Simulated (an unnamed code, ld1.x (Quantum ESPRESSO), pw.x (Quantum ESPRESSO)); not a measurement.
## C: does the TM potential hold in the solid?

C, norm-conserving Troullier–Martins (Kleinman–Bylander form), made with ld1.x (Quantum ESPRESSO) 7.5 (PBE, scalar-relativistic). Core [He], reference 2s2 2p2. Waves: 2s (bound): rc 0.90 bohr; 2p (bound): rc 2.00 bohr; 3d channel at 0.5 Ry: rc 1.28 bohr. Local part: the d channel. Core correction: none.

Atomic tests: cutoffs needed: 40 Ry and 110 Ry (the cutoffs (Ry, on a coarse ladder) from which the occupation-weighted sum of valence levels, in a spherical-Bessel basis at the reference potential, stays within 10 and 1 mRy of its value at 400 Ry); ghost test: no extra level below or beside the all-electron valence levels (s, p, d, f tested) (spherical-Bessel basis up to 400 Ry, 20 bohr box); largest excitation error: +633 meV (all-electron minus pseudo) for 2s1 2p0, out of 7 test configurations.

Crystal test: fcc C in pw.x 7.5, no spin, 18³ k-points, Fermi–Dirac smearing 0.01 Ry, cutoffs 135/540 Ry. The reference is all-electron LAPW (unnamed code) with the same functional, mesh and smearing; V0 and B0 come from Birch–Murnaghan fits to the pressures at five volumes. Errors are pseudo minus all-electron; Δ is the rms difference of the E(V) curves that follow from these fits, minima aligned, over ±6 % about the mean V0. Mesh and smearing are coarse, so the numbers serve the comparison and aren't converged zero-temperature values; the lattice is a test structure that the element need not adopt.

All-electron: a0 = 3.083 Å (V0 = 7.33 Å³/atom), B0 = 151.8 GPa.

Task: How far does the potential miss the all-electron equation of state?

Result: mean pressure error (GPa): +0.69; a0 (Å): 3.088; a0 error (%): +0.16; B0 error (%): -1.5; Δ (meV/atom): 1.1.

```
V (Å³/atom)  P all-electron (GPa)  P pseudo (GPa)
      7.083                  5.44            6.15
      7.270                  1.19            1.90
      7.456                 -2.58           -1.89
      7.642                 -5.94           -5.25
      7.829                 -8.92           -8.25
```

Task: At the middle volume, how do free energy and pressure move when the wave cutoff is lowered (ecutrho kept at four times it)?

Result:

```csv
cutoff (Ry),shift of F (meV/atom),shift of P (GPa)
61,+93.8,-2.36
81,+37.2,-2.93
108,+2.1,-0.51
```

The run at the middle volume (195 k-points, 5 iterations) took about 22 s on one core of a shared host (Neoverse-N1, 64 threads, 124 GiB, load 62).
